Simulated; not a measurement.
Method: DFT PBE, scalar-relativistic, plane waves, PAW, and for the lanthanide a 4f-in-core norm-conserving potential. The screen uses 690 eV, coarse Γ-centred meshes (up to 0.6 Å⁻¹ on the start cell), Gaussian smearing of 0.2 eV, tolerances of 0.08 eV/Å and 0.8 GPa and 16 steps at most, with the symmetry of each start kept. No spin polarisation. Energies are free energies per atom, good to about 0.1 eV/atom between metallic cells, end volumes are rough, and groups of ends are read at 0.1 Å.

Two trial cells of HoPt2, not yet relaxed:

A.

Space group P4_2nm (No. 102). a = 4.669 Å, b = 4.669 Å, c = 5.519 Å, α = 90.00°, β = 90.00°, γ = 90.00°
| atom | site | symmetry | x | y | z |
| --- | --- | --- | --- | --- | --- |
| Ho | 2a | 2.mm | 0.0000 | 0.0000 | 0.9166 |
| Pt | 4c | ..m | 0.6770 | 0.6770 | 0.7303 |

B.

Space group P4mm (No. 99). a = 3.902 Å, b = 3.902 Å, c = 3.828 Å, α = 90.00°, β = 90.00°, γ = 90.00°
```csv
atom,site,symmetry,x,y,z
Ho,1a,4mm,0.0000,0.0000,0.3511
Pt,2c,2mm.,0.5000,0.0000,0.9220
```

Question: Does the order of the two change on relaxation?

Answer: As given, B is lower by 2.75 eV/atom. Relaxed, B is lower by 0.90 eV/atom, so the order holds. A goes from P4_2nm at 20.0 Å³/atom to P4_2/mnm at 25.4 Å³/atom and gains 2.17 eV/atom. B goes from P4mm at 19.4 Å³/atom to P4/mmm at 21.6 Å³/atom and gains 0.32 eV/atom. The closest pair in A goes from Ho–Pt at 2.09 Å to Ho–Pt at 2.57 Å. The closest pair in B goes from Ho–Pt at 2.55 Å to Pt–Pt at 2.77 Å. At the end: counting all near atoms (those within 1.25 times the shortest distance at each site; a plus sign parts nearer from farther groups), A has Ho 2+4, Pt 2+2 and B has Ho 8, Pt 8. The lowest end among all the guesses of this search lies 0.26 eV/atom under the better of the two.

Spin–orbit coupling, which can matter for Pt, is left out.

The lanthanide is trivalent by construction, without f bands, f moments or other valences.

Run times: of two of the runs behind this (PBE cell relaxation; inputs of 3 to 6 atoms), the shorter needed 27 s of wall time and the longer 96 s, on one thread of Arm Neoverse V2. Launch command: `dft run input.yaml --threads 1 --pin off --max-ram 2816MiB --backend cpu --events-out ev --progress --plain --runs-dir out`. The hosts were shared, so the times are rough. The program was a development build.
